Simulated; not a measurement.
CaS in the rocksalt structure, relaxed with r2SCAN in a PAW code: the symmetry is Fm-3m (No. 225, cubic); a = 5.696 Å in the conventional setting, 23.10 Å³ an atom. Around Ca lie 6 S at 2.85 Å; around S lie 6 Ca at 2.85 Å. It was then strained (isotropic on every length). Unstrained, HSE06 gives 3.411 eV (Γ → X, 6×6×6 mesh), and the band edges keep their places in every row. Stress is positive in compression. No spin polarisation and no zero-point or thermal motion.

```tsv
strain (%)	ln(V/V₀)	ΔE_g, HSE06 (eV)	Δpressure, r2SCAN (GPa)
-1.0	-0.0302	-0.076	+1.97
+0.37	+0.0111	+0.026	-0.66
+4.0	+0.1177	+0.233	-5.66
```

(1) Fit ΔE_g = a x + b x² to these rows by least squares, with x = ln(V/V₀).

(2) Fit the change of pressure in the same way.

(3) Predict the withheld row at +1.0 % (x = +0.0299).

Results:

(1) The normal equations take Σx² = 1.489e-02, Σx³ = 1.604e-03, Σx⁴ = 1.928e-04, ΣxΔE = 3.001e-02 and Σx²ΔE = 3.162e-03, and give a = +2.41 eV, b = -3.6 eV; the largest residual is 0.000 eV. a is the volume deformation potential of this gap.

(2) Δpressure = -61.7 x + (115) x² GPa. So B₀ = 61.7 GPa and B′ ≈ 2 × 115/61.7 = 3.7; two terms over so wide a range bias B₀ by a few per cent and B′ by more; the gap's pressure coefficient at zero is −a/B₀ = -39 meV/GPa, with HSE06's a and r2SCAN's B₀.

(3) ΔE_g ≈ +2.41 × (+0.0299) + (-3.6) × (+0.0299)² = +0.069 eV, and Δpressure ≈ -1.74 GPa. The runs give +0.069 eV and -1.72 GPa, off by 0.000 eV and +0.02 GPa.

The meshes of the hybrids are coarse, so their gaps aren't converged to the digits shown.

Wall-clock times with 2 atoms in the input: r2SCAN single point (5 runs), 1.2 to 7.4 s each; HSE06 single point (5 runs), 18 s to 2.6 min each. They ran on 2 to 4 threads of Arm Neoverse V1 (where recorded). Launch command of the longest: `dft run input.yaml --threads 2 --pin off --max-ram 2211MiB --backend cpu --events-out ev --progress --plain --runs-dir out`. This isn't a like-for-like benchmark. Some hosts were shared, so the times are rough. The program was a development build.
